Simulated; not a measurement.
# zincblende-structured LuP

Computed with an electronic-structure code (plane waves, PAW, 420 eV cutoff): PBE, scalar-relativistic, no spin polarisation, 10×10×10 k-mesh, Gaussian smearing of 0.05 eV. The datasets are the program's generated set soft_2.

```yaml
crystal:
  lattice:
    - [0.00000, 3.08040, 3.08040]
    - [3.08040, 0.00000, 3.08040]
    - [3.08040, 3.08040, 0.00000]
  atoms:
    - { symbol: Lu, position: [0.00000, 0.00000, 0.00000] }
    - { symbol: P, position: [0.25000, 0.25000, 0.25000] }
```

This is a trial structure: such lanthanide and actinide compounds mostly take the rock-salt structure.

The cell is relaxed to zero pressure at this level.

Elastic constants come from the stress of slightly strained cells with relaxed atoms, in GPa, Voigt order xx, yy, zz, yz, xz, xy in the Cartesian frame of the vectors above.

```
66.0 55.4 55.4  0.0  0.0  0.0
55.4 66.0 55.4  0.0  0.0  0.0
55.4 55.4 66.0  0.0  0.0  0.0
 0.0  0.0  0.0 15.7  0.0  0.0
 0.0  0.0  0.0  0.0 15.7  0.0
 0.0  0.0  0.0  0.0  0.0 15.7
```

Task: Work out the Voigt, Reuss and Hill moduli.

Result: Voigt: K = (C11 + C22 + C33 + 2(C12 + C13 + C23))/9 = 59 GPa, G = (C11 + C22 + C33 − C12 − C13 − C23 + 3(C44 + C55 + C66))/15 = 11.5 GPa. Reuss, from the compliances S = C⁻¹: K = 59 GPa, G = 8.8 GPa. Hill means: K = 59 GPa, G = 10.2 GPa.

Task: And Young's modulus, Poisson's ratio, Pugh's ratio and the anisotropy?

Result: E = 9KG/(3K + G) = 29 GPa, ν = (3K − 2G)/(6K + 2G) = 0.42, K/G = 5.80 (over the 1.75 that Pugh's rule, made for metals, takes as the line between brittle and ductile), universal anisotropy index 5G_V/G_R + K_V/K_R − 6 = 1.6. The eigenvalues of C are 10.6, 10.6, 15.7, 15.7, 15.7, 177 GPa, all positive.

Task: What sound velocities and Debye temperature follow for a polycrystal?

Result: With a density of 5.850 g/cm³ (mean mass 103.0 u, 29.23 Å³/atom), K = 59.0 and G = 10.17 GPa from the unrounded constants, v_l = √((K + 4G/3)/ρ) = 3520 m/s and v_t = √(G/ρ) = 1320 m/s. The mean [(1/v_l³ + 2/v_t³)/3]^(−1/3) is 1500 m/s, and θ_D = (ħ/k_B)(6π²/V)^(1/3) v_m ≈ 145 K, with V the volume an atom. This is the low-temperature, elastic estimate.

For a cubic crystal three numbers say it all: C11 = 66.0, C12 = 55.4, C44 = 15.7 GPa. K = (C11 + 2C12)/3 = 59.0 GPa. The two shear moduli are C44 and C′ = (C11 − C12)/2 = 5.3 GPa, so Zener's ratio C44/C′ is 2.96: the crystal is stiffest along ⟨111⟩ and softest along ⟨100⟩. The Cauchy pressure C12 − C44 is 40 GPa; pair forces would make it zero if every atom sat on a centre of inversion, which isn't so here, so internal relaxation also enters.

The equation of state, an independent route, gives B0 = 59 GPa, against 59 GPa here.

Run time: 97 s on 2 threads of Arm Neoverse V1, on a shared host, peak memory 0.52 GiB.

No spin–orbit coupling, a notable omission for heavy elements.
